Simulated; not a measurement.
The calculation used DFT PBE, scalar-relativistic, plane waves, PAW. All cells share a 420 eV cutoff and Γ-centred k meshes spaced at most about 0.3 Å⁻¹ (about 0.25 or finer for metals, 2π included). No spin polarisation.

All energies are static (0 K, no zero-point motion).

Problem. Order these relaxed structures of In₂GeO₃ by energy, lowest first, with the energy over the lowest of them.
A.

```
In Ge O
1.0
     7.84021   -2.74006    0.00000
     7.84021    2.74006    0.00000
     0.00000    0.00000    5.13730
In Ge O
4 2 6
Direct
  0.45144 0.87714 0.51074
  0.12286 0.54856 0.51074
  0.54856 0.12286 0.01073
  0.87714 0.45144 0.01073
  0.18902 0.81098 0.98169
  0.81098 0.18902 0.48169
  0.88532 0.11468 0.82969
  0.11468 0.88532 0.32969
  0.76100 0.43108 0.40358
  0.43108 0.76100 0.90358
  0.56892 0.23900 0.40358
  0.23900 0.56892 0.90358
```

B.

```
In Ge O
1.0
     3.30505    0.00000    0.00000
    -1.65252    2.86225    0.00000
     0.00000    0.00000   10.49082
In Ge O
2 1 3
Direct
  0.66667 0.33333 0.64314
  0.33333 0.66667 0.35686
  0.00000 0.00000 0.00000
  0.66667 0.33333 0.27192
  0.33333 0.66667 0.72808
  0.00000 0.00000 0.50000
```

C.

```
In Ge O
1.0
     5.84318    0.00000    0.00000
    -2.92159    5.06034    0.00000
     0.00000    0.00000    6.35836
In Ge O
4 2 6
Direct
  0.00000 0.00000 0.50000
  0.33333 0.66667 0.67384
  0.66667 0.33333 0.32616
  0.00000 0.00000 0.00000
  0.66667 0.33333 0.86625
  0.33333 0.66667 0.13375
  0.84022 0.15978 0.75485
  0.84022 0.68043 0.75485
  0.31957 0.15978 0.75485
  0.15978 0.31957 0.24515
  0.68043 0.84022 0.24515
  0.15978 0.84022 0.24515
```

Solution. A (0 meV/atom), C (101 meV/atom), B (241 meV/atom). Forms: A Cmc2_1; C P-3m1; B P-3m1. All come from invented guesses.

Weakly bound directions are ill-defined at this level, which has no dispersion term (Cmc2_1, P-3m1 at 16.5 Å³/atom), and this can change margins and order among such cells. Cells relaxed within their symmetry can be saddle points. Some types were kept out of the candidates beforehand, so the set may lack a known form.
